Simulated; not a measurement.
# Polymorphs of Sn₂Te

Level of theory: DFT PBE, scalar-relativistic, plane waves, PAW. All cells share a 420 eV cutoff and Γ-centred k meshes spaced at most about 0.3 Å⁻¹ (about 0.25 or finer for metals, 2π included). No spin polarisation.

The zero of energy is the elements' standard structures at the same level; no fitted shifts are applied. The references include grey tin.

These are static total energies at zero pressure. The comparison covers the computed candidates alone. The k mesh leaves some 4 meV/atom of noise in the energy of each metallic cell. These runs have no spin–orbit coupling, which can matter for Te. The reference form of Te is held partly by dispersion forces, which this level lacks.

Invented guesses were relaxed alike, and ends that match in structure were merged. ΔE counts from the first row. Coordination counts Te atoms around Sn (those within 1.25 times the shortest such distance or 1.15 times the sum of covalent radii, 1.27 where that leaves under three; a plus sign parts nearer from farther groups; the shortest distance is added where it exceeds 1.18 times the sum of covalent radii; a slash parts the counts of unlike sites). The ends were matched against large subsets of the Crystallography Open Database and the Materials Project, so a missing match doesn't prove that a structure is unreported.

```csv
#,reached from,type and space group,atoms,Å³/atom,coordination,ΔE (meV/atom),gap on mesh (eV),in databases
1,a cell proposed by chemical analogy,P-3m1 (No. 164),9,31.7,Sn 3/3+1 from 4.5 Å/6,0,0.00,no match
2,"Ga2Os type (Fddd), changed on relaxing",I4_1/amd (No. 141),6,30.9,Sn 3,72,0.00,no match
3,a cell proposed by chemical analogy,P4/nmm (No. 129),6,30.9,Sn 4 from 3.9 Å/5,95,0.00,no match
4,a cell proposed by chemical analogy,"anti-cadmium iodide, P-3m1 (No. 164)",3,30.9,Sn 3,99,0.00,no match
5,a cell proposed by chemical analogy,P-3m1 (No. 164),6,36.7,Sn 1/3,118,0.00,no match
6,AlB2 type (P6/mmm),P6/mmm (No. 191),3,30.4,Sn 6 from 3.6 Å,245,0.00,no match
```

The lowest: Space group P-3m1 (No. 164), trigonal, a = 4.521 Å, c = 16.110 Å. Around Sn on its first site lie 3 Sn at 2.98 Å and 3 Sn at 3.17 Å; Sn on its second site has 3 Sn at 3.17 Å and 3 Te at 3.19 Å; Sn on its third site has 6 Te at 3.20 Å and 12 Sn at 4.52 Å; Te on a site of symmetry 3m is surrounded by 6 Sn at 3.19–3.20 Å; Te on a site of symmetry -3m is surrounded by 6 Sn at 3.20 Å. Its energy over the elements is −0.14 eV/atom. Whether it is stable depends on the other phases of the system, which aren't compared here. An observed structure of this formula, if there is one, may be missing.

```
Sn Te
1.0
     4.52128    0.00000    0.00000
    -2.26064    3.91555    0.00000
     0.00000    0.00000   16.10962
Sn Te
6 3
Cartesian
  0.0000 2.6104 7.3386
  2.2606 1.3052 8.7711
  0.0000 0.0000 5.5327
  0.0000 0.0000 10.5770
  2.2606 1.3052 14.2624
  0.0000 2.6104 1.8472
  0.0000 2.6104 12.4145
  2.2606 1.3052 3.6951
  0.0000 0.0000 0.0000
```

The second: Space group I4_1/amd (No. 141), tetragonal, a = 6.148 Å, c = 9.808 Å. Around Sn lie 3 Te at 3.16–3.18 Å, 2 Sn at 3.23 Å, 1 Sn at 3.45 Å and 4 Sn at 3.93 Å; Te is surrounded by 6 Sn at 3.16–3.18 Å. Counting Te atoms around Sn, the first has Sn 3/3+1 from 4.5 Å/6 and the second has Sn 3. Cells relaxed within their symmetry can be saddle points. Some structure types and database cells were kept out of the candidates from the start, so a known form may be missing.
